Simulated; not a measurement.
# 4 guesses for Te₃Ru and where they end

Computed with an electronic-structure code, DFT PBE, scalar-relativistic, plane waves, PAW. All cells share a 420 eV cutoff and Γ-centred k meshes spaced at most about 0.3 Å⁻¹ (about 0.25 or finer for metals, 2π included). Collinear spin in cells that started with moments and kept them past the coarse steps, no spin elsewhere.

Each guess was relaxed in cell and atoms at zero pressure, within the symmetry of its start. All energies are static (0 K, no zero-point motion). Coordination counts Te atoms around Ru (those within 1.25 times the shortest such distance or 1.15 times the sum of covalent radii; a plus sign parts nearer from farther groups).

```
guess   made from  start group  V start (Å³/atom)            end group  V end (Å³/atom)  coordination at the end  gap on mesh (eV)  E over the lowest end (meV/atom)
    1   Zr3O type         R-3c               35.2                 R-3c             25.3                     Ru 6                 0                                 0
    2  Li3Bi type        Fm-3m               33.8  Fm-3m (BiF3 (D0_3))             22.9                   Ru 8+6                 0                               800
    3  ZrCd3 type       P4/mmm               27.6                    ?                ?                        ?                 ?                                 ?
    4  Cu3Ni type         Cmmm               27.1               P4/mmm             26.7                     Ru 8                 0                               234
```

Guess 3 as it starts:

```cif
data_structure
_symmetry_space_group_name_H-M 'P4/mmm'
_symmetry_Int_Tables_number 123
_cell_length_a 4.8392
_cell_length_b 4.8392
_cell_length_c 4.7207
_cell_angle_alpha 90.000
_cell_angle_beta 90.000
_cell_angle_gamma 90.000
_cell_volume 110.55
loop_
_atom_site_label
_atom_site_type_symbol
_atom_site_symmetry_multiplicity
_atom_site_Wyckoff_symbol
_atom_site_fract_x
_atom_site_fract_y
_atom_site_fract_z
_atom_site_occupancy
Te1 Te 2 e 0.00000 0.50000 0.50000 1
Te2 Te 1 c 0.50000 0.50000 0.00000 1
Ru1 Ru 1 a 0.00000 0.00000 0.00000 1
```

Question: Fill in the missing row: what does this guess relax into, and where does it rank?

Answer: It ends in Te and Ru ordered on bcc sites, space group P4/mmm (No. 123), with a = 5.138 Å, c = 3.469 Å, 22.9 Å³/atom and no gap. It lies 0.80 eV/atom over the lowest end, within the noise of guess 2 and so the highest of the set. Counting Te atoms around Ru, this end has Ru 8+4 and the lowest (guess 1) has Ru 6.

```cif
data_structure
_symmetry_space_group_name_H-M 'P4/mmm'
_symmetry_Int_Tables_number 123
_cell_length_a 5.1384
_cell_length_b 5.1384
_cell_length_c 3.4695
_cell_angle_alpha 90.000
_cell_angle_beta 90.000
_cell_angle_gamma 90.000
_cell_volume 91.61
loop_
_atom_site_label
_atom_site_type_symbol
_atom_site_symmetry_multiplicity
_atom_site_Wyckoff_symbol
_atom_site_fract_x
_atom_site_fract_y
_atom_site_fract_z
_atom_site_occupancy
Te1 Te 2 e 0.00000 0.50000 0.50000 1
Te2 Te 1 c 0.50000 0.50000 0.00000 1
Ru1 Ru 1 a 0.00000 0.00000 0.00000 1
```

Energies over the elements count from the elements' standard structures at the same level, with no fitted energy shifts.

Question: Is the lowest end bound against the elements?

Answer: Yes: its formation energy is −0.12 eV/atom. Whether it is stable depends on the other phases of the system, which aren't compared here.

The k mesh leaves some 4 meV/atom of noise in the energy of each metallic cell. No dispersion correction is applied, so the spacing and binding between layers, chains or molecules are poorly described (P4/mmm at 26.7 Å³/atom), and this can change margins and order among such cells. Spin–orbit coupling, which can matter for Te, is left out. The reference form of Te is held partly by dispersion forces, which this level lacks. Cells relaxed within their symmetry can be saddle points. A lower structure may well exist outside this small set. Some types were kept out of the candidates beforehand, so the set may lack a known form.

Timing: 4 of the runs behind this (PBE cell relaxation; inputs of 4 to 8 atoms) took 1.8 to 13 min of wall time each, on one thread of Arm Neoverse N1. Launch command: `dft run input.yaml --threads 1 --pin off --max-ram 2560MiB --backend cpu --events-out ev --progress --plain --runs-dir out`. The hosts were shared with other jobs. The program was a development build.
